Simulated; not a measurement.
Theory: DFT PBE, scalar-relativistic, plane waves, PAW. All cells share a 420 eV cutoff and Γ-centred k meshes spaced about 0.3 Å⁻¹ or finer (0.25 for metals, 2π included). No spin polarisation.

All energies are static (0 K, no zero-point motion).

Compare these two cells of Zr₂Pb₃C₃, each relaxed at this level.

1. Space group Cmmm (No. 65), orthorhombic, a = 5.613 Å, b = 12.209 Å, c = 6.735 Å. Zr has 2 C at 2.18 Å, 2 Pb at 3.06 Å, 1 Zr at 3.19 Å, 2 C at 3.23 Å and 2 Pb at 3.32 Å; Pb on a site of symmetry mmm is surrounded by 4 Zr at 3.32 Å, 2 C at 3.37 Å, 6 Pb at 3.61–3.76 Å and 4 C at 3.61 Å; Pb on a site of symmetry m2m has 2 Pb at 3.02 Å, 2 Zr at 3.06 Å and 3 Pb at 3.61–3.76 Å; C on a site of symmetry 2mm is surrounded by 1 C at 1.31 Å, 2 Zr at 2.18 Å, 1 C at 2.63 Å, 1 C at 2.98 Å and 2 Pb at 3.61 Å; C on a site of symmetry mmm is surrounded by 2 C at 1.31 Å, 4 Zr at 3.23 Å and 2 Pb at 3.37 Å.

2. Space group P4/mmm (No. 123), tetragonal, a = 5.425 Å, c = 5.969 Å. Zr has 2 C at 2.71 Å, 2 Pb at 2.71 Å, 2 Pb at 2.98 Å and 4 C at 3.03 Å; Pb on a site of symmetry mmm is surrounded by 2 Zr at 2.98 Å and 4 C at 3.17 Å; Pb on a site of symmetry 4/mmm is surrounded by 4 Zr at 2.71 Å; around C on a site of symmetry 4mm lie 1 C at 1.35 Å, 1 C at 2.69 Å, 4 Zr at 3.03 Å and 4 Pb at 3.17 Å; around C on a site of symmetry 4/mmm lie 2 C at 1.35 Å and 4 Zr at 2.71 Å.

Question: Which is lower in energy, and by how much?

Answer: Cell 1 is lower, by 0.35 eV/atom. Cell 1 has space group Cmmm (No. 65), 28.8 Å³/atom and no gap on its mesh; cell 2 has space group P4/mmm (No. 123), 22.0 Å³/atom and no gap. Counting C atoms around Pb and Zr (those within 1.25 times the shortest such distance or 1.15 times the sum of covalent radii; a plus sign parts nearer from farther groups; the shortest distance is added where it is long for a bond; a slash parts the counts of unlike sites), cell 1 has Zr 2, Pb 6 from 3.4 Å/4+10 from 4.4 Å and cell 2 has Zr 2+4, Pb 4 from 3.2 Å/12 from 3.8 Å. Cell 1 and cell 2 both hold C–C units of three or more atoms. The lower one is the more open, so pressure narrows the difference. Even the lower one lies +0.49 eV/atom against the reference forms of the elements (uncorrected), so neither is stable at this level. Both come from trial cells of a structure search, whose lowest cell (P1, 21.7 Å³/atom) lies 194 meV/atom below the lower of the two.

These runs have no spin–orbit coupling, which can matter for Pb. Trial moments fell under 0.15 μB along the way in Cmmm and P4/mmm; another start might hold them. With atoms moved at random, cell 1 (by 194 meV/atom) fell into a lower structure. Cell 2 had no clear such test and can be a saddle point. Some structure types and database cells were kept out of the candidates from the start, so a known form may be missing.

Wall-clock times, where recorded: PBE single point (2 runs, 8 atoms), 25 to 27 s each on one thread; PBE cell relaxation (3 runs, 8 atoms), 1.8 to 5.9 min each on one thread; PBE phonon run, 10 min on 3 threads. They ran on Intel Xeon Platinum 8488C (Sapphire Rapids). Launch command of the longest: `dft run input.yaml --threads 3 --pin off --max-ram 7680MiB --backend cpu --events-out ev --progress --plain --runs-dir out`. Each time covers all that its run computed. The hosts were shared, so the times are rough. The program was a development build.
